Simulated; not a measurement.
# Rb2Te (antifluorite): gap against strain (uniaxial along [111], other directions held)

Rb2Te built on the antifluorite prototype, relaxed with r2SCAN in a PAW code, then strained (uniaxial along [111], other directions held; changes of length per length, axes as in the cell below) with the atoms relaxed again within the symmetry that is left. The symmetry is Fm-3m (No. 225, cubic); a = 8.552 Å in the conventional setting, 52.13 Å³ an atom. Around Te lie 8 Rb at 3.70 Å; around Rb lie 4 Te at 3.70 Å. Calculated for a static, non-magnetic cell.

```
Te Rb
1.0
     0.00000    4.27617    4.27617
     4.27617    0.00000    4.27617
     4.27617    4.27617    0.00000
Te Rb
1 2
Cartesian
  0.0000 0.0000 0.0000
  2.1381 2.1381 2.1381
  6.4143 6.4143 6.4143
```

Gaps are the least over each mesh (PBE 6×6×6, r2SCAN 6×6×6, HSE06 4×4×4 when unstrained) and the special points, which keep their unstrained names; stress is the change from the unstrained cell, compression positive.

```tsv
strain (%)	gap, PBE (eV)	gap, r2SCAN (eV)	gap, HSE06 (eV)	edges, HSE06	stress along the strain, r2SCAN (GPa)	energy rise, r2SCAN (meV/atom)
-2.55	1.944	2.321	2.696	X → Γ	+0.52	2.1
-2.52	1.944	2.320	2.696	X → Γ	+0.51	2.1
-2.5	1.944	2.320	2.696	X → Γ	+0.51	2.0
-1.14	1.929	2.305	2.677	X → Γ	+0.23	0.4
0.0	1.915	2.292	2.661	X → Γ	0.00	0.0
+2.27	1.865	2.242	2.605	X → Γ	-0.42	1.6
```

Question: Estimate the row for a strain of +4.41 %.

Answer:
```tsv
strain (%)	gap, PBE (eV)	gap, r2SCAN (eV)	gap, HSE06 (eV)	edges, HSE06	stress along the strain, r2SCAN (GPa)	energy rise, r2SCAN (meV/atom)
+4.41	1.817	2.195	2.552	X → Γ	-0.78	5.7
```

Between zero and the nearest strains the slope of the HSE06 gap against strain is -0.014 eV per percent for negative and -0.025 for positive strain.

Spin-orbit coupling is left out, which matters wherever the heavy atoms make up the band edges.

The meshes of the hybrids are coarse, so their gaps aren't converged to the digits shown.

Wall time of the runs with 3 atoms in the input: PBE single point (7 runs), 1.5 to 4.1 s each; r2SCAN single point (7 runs), 3.5 to 9.4 s each; HSE06 single point (7 runs), 38 s to 1.7 min each. They ran on 2 to 4 threads of Arm Neoverse N1 (where recorded). Launch command of the longest: `dft run input.yaml --threads 4 --pin off --max-ram 3686MiB --backend cpu --events-out ev --progress --plain --runs-dir out`. The times give a sense of scale, and aren't a controlled comparison. Some hosts were shared, so the times are rough. The program was a development build.
